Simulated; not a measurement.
Theory: DFT PBE, scalar-relativistic, plane waves, PAW. Settings: cutoff 420 eV, Γ-centred meshes spaced at most about 0.3 Å⁻¹, and about 0.25 Å⁻¹ or finer for metals (2π included), Gaussian smearing. Spin is collinear.

All energies are static (0 K, no zero-point motion).

Compare these two cells of Co2Ru, each relaxed at this level.

A. (parallel moments up to 1.8 μB)

```
Co Ru
1.0
     0.00000    3.30897    3.30897
     3.30897    0.00000    3.30897
     3.30897    3.30897    0.00000
Co Ru
4 2
Direct
  0.62500 0.62500 0.62500
  0.12500 0.62500 0.62500
  0.62500 0.62500 0.12500
  0.62500 0.12500 0.62500
  0.00000 0.00000 0.00000
  0.25000 0.25000 0.25000
```

B. (parallel moments up to 1.3 μB)

```
Ru Co
1.0
     4.46959    0.00000    0.00000
    -2.23479    3.87078    0.00000
     0.00000    0.00000    4.10548
Ru Co
2 4
Direct
  0.66667 0.33333 0.00000
  0.33333 0.66667 0.00000
  0.00000 0.00000 0.00000
  0.32414 0.00000 0.50000
  0.00000 0.32414 0.50000
  0.67586 0.67586 0.50000
```

Problem. Which form is favoured at zero pressure, and by what margin per atom?

Solution. B is lower, by 80 meV/atom. A has the cubic Laves (C15) type, space group Fd-3m (No. 227), 12.1 Å³/atom and no gap on its mesh; B has Ru and Co ordered on hcp sites, space group P-62m (No. 189), 11.8 Å³/atom and no gap. Counting all near atoms (those within 1.25 times the shortest distance at each site; a plus sign parts nearer from farther groups), A has Co 6+6, Ru 16 and B has Co 12, Ru 12. Even the lower one lies +0.12 eV/atom against the reference forms of the elements (uncorrected), so neither is stable at this level. In A, around Co lie 6 Co at 2.34 Å and 6 Ru at 2.74 Å; Ru is surrounded by 12 Co at 2.74 Å and 4 Ru at 2.87 Å. In B, Ru has 9 Co at 2.55–2.58 Å and 3 Ru at 2.58 Å; Co on a site of symmetry -62m is surrounded by 6 Co at 2.51 Å and 6 Ru at 2.58 Å; around Co on a site of symmetry m2m lie 8 Co at 2.51–2.62 Å and 4 Ru at 2.55 Å. Both come from invented guesses. The lowest form computed isn't among them: it has Ru and Co ordered on hcp sites, space group P-3m1 (No. 164), 12.1 Å³/atom and lies 21 meV/atom below the best shown.

Another magnetic order may lie lower. Cells relaxed within their symmetry can be saddle points. Some structure types and database cells were kept out of the candidates from the start, so a known form may be missing.
